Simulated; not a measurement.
Start of a relaxation of ZnCdS2:

```yaml
crystal:
  lattice:
    - [-2.81000, 2.81000, 5.62000]
    - [2.81000, -2.81000, 5.62000]
    - [2.81000, 2.81000, -5.62000]
  atoms:
    - { symbol: Zn, position: [0.00000, 0.00000, 0.00000] }
    - { symbol: Zn, position: [0.75000, 0.25000, 0.50000] }
    - { symbol: Cd, position: [0.50000, 0.50000, 0.00000] }
    - { symbol: Cd, position: [0.25000, 0.75000, 0.50000] }
    - { symbol: S, position: [0.09500, 0.12500, 0.47000] }
    - { symbol: S, position: [0.65500, 0.62500, 0.53000] }
    - { symbol: S, position: [0.87500, 0.34500, 0.97000] }
    - { symbol: S, position: [0.37500, 0.90500, 0.03000] }
```

These are results of DFT PBE, scalar-relativistic, plane waves, PAW, not measurements. Cutoff 420 eV, Gaussian smearing, Γ-centred meshes. Cell and atoms relax first on a coarse mesh, the cell is then made exact in the group found at 0.06 to 0.08 Å, and last on a converged mesh; the steps can't lower the symmetry of their start. No spin polarisation.

A guess keeps its type if space group and coordination stay and the shape of the cell changes little (axis ratios within about 15 %, angles within 6°); the volume may change.

Task: Does this structure survive the relaxation?

Result: It keeps its type. The symmetry stays I-42d (No. 122). The end has the chalcopyrite type. The volume per atom grows by 3.1 %, from 22.2 to 22.9 Å³. The shortest distance goes from 2.34 Å (Zn–S) to 2.37 Å (Zn–S). The ratio c/a of the conventional cell changes by a factor of 0.99. Counting neighbours within 15 % of an atom's shortest distance, the start has Cd 4, S 4, Zn 4 and the end Cd 4, S 4, Zn 4.

The zero of energy is the elements' standard structures at the same level; no fitted shifts are applied.

Task: At what energy does it end?

Result: −0.733 eV/atom. It lies below the elements, which doesn't yet make it stable against other compounds or structures.

The last run used an 8×8×8 mesh for its 8-atom cell and Gaussian smearing of 0.02 eV. The reference form of S is held partly by dispersion forces, which this level lacks. Symmetry constrained the relaxation, so the result can be a saddle point.

Run times: of two of the runs behind this (PBE cell relaxation; inputs of 8 atoms), the shorter took 52 s of wall time and the longer 5.8 min, on one thread of AMD EPYC 7571. Launch command: `dft run input.yaml --threads 1 --pin off --max-ram 2560MiB --backend cpu --events-out ev --progress --plain --runs-dir out`. The hosts were shared with other jobs. The program was a development build.
